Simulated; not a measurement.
## CsCl: reading a single point

```
Cs Cl
1.0
     0.00000    3.31948    3.31948
     3.31948    0.00000    3.31948
     3.31948    3.31948    0.00000
Cs Cl
1 1
Direct
  0.00000 0.00000 0.00000
  0.50000 0.50000 0.50000
```

Method: r2SCAN, no spin polarisation; PAW, plane waves to 500 eV, 7×7×7 Γ-centred mesh, fermi-dirac occupations (width 0.1 eV), atoms fixed.

(1) Metal or insulator? Give the gap.

(2) Is it stable against the elements?

(3) Which element gives electrons and which takes them?

(4) Describe some of the short contacts.

Origin: a known structure type with other elements, at an estimated volume, so it need not be a known compound.

Answers

(1) The gap is 5.55 eV, direct at the points sampled.

(2) -2.19 eV an atom against the elements' usual phases (free molecules for gases, crystals otherwise, with no correction for O₂ or N₂), so it is bound against them; other compounds may still compete. Relaxing would lower it.

(3) Bader charges in e: Cs +0.84, Cl -0.84. In the mean Cs gives up most and Cl takes most.

(4) Cs–Cl at 3.32 Å: least valence density 0.10 e/Å³ and ELF 0.06 there, a closed-shell (ionic or weak) contact. Both are smooth PAW fields, read partly inside the augmentation spheres.

The run behind this (2 atoms in its input) took 12 s on one thread (processor not recorded). The program was a development build.
